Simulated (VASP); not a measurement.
Zn (an interface model): single point with PBEsol

Zn (an interface model):

```
Zn
1.0
     2.62376    0.00000    0.00000
    -1.31188    2.27225    0.00000
     0.00000    0.00000   19.03264
Zn
8
Direct
  0.00000 0.00000 0.00049
  0.33333 0.66667 0.12500
  0.00000 0.00000 0.24951
  0.33333 0.66667 0.37500
  0.66667 0.33333 0.50049
  0.33333 0.66667 0.62500
  0.66667 0.33333 0.74951
  0.33333 0.66667 0.87500
```

The cell was built by a generator and needn't be a form met in nature.

| Item | Value |
| --- | --- |
| Program | VASP 6.6.1 |
| Task | single point |
| Functional | PBEsol |
| Potentials or basis | VASP PAW PBE potentials, release 64 (Zn) |
| Cutoff | 520 eV |
| k mesh | 20 × 20 × 4 |
| Occupations | methfessel-paxton, width 0.1 eV |
| Spin | no spin polarisation |

| Item | Value |
| --- | --- |
| Pressure | -0.2 GPa |
| Largest force | 0.007 eV/Å |
| Band gap on the k mesh | none (metal or under the smearing width) |

Forces in eV/Å, atoms in the order of the input:
```
Zn   0.000  0.000  0.007
Zn   0.000  0.000  0.000
Zn   0.000  0.000 -0.007
Zn   0.000  0.000  0.000
Zn   0.000  0.000  0.007
Zn   0.000  0.000  0.000
Zn   0.000  0.000 -0.007
Zn   0.000  0.000  0.000
```

Levels at points of the mesh, in eV from the Fermi level:
```
           k point  band 46  band 47  band 48  band 49  band 50  band 51
(0.00, 0.00, 0.00)    -6.32    -6.30    -3.89    -2.69     0.62     0.67
(0.50, 0.00, 0.00)    -2.19    -2.06    -1.83     0.01     0.05     1.35
(0.00, 0.00, 0.50)    -7.16    -5.01    -5.01    -1.35    -1.35     2.87
(0.50, 0.00, 0.50)    -2.25    -1.94    -1.94     0.16     0.16     0.78
```

Run time: 2.6 min on 2 MPI ranks on Intel(R) Xeon(R) 6975P-C (Granite Rapids), on a shared host, peak memory 0.62 GiB a rank.

Caveat: the PAW data sets were made with another functional, which shifts forces and pressure a little.
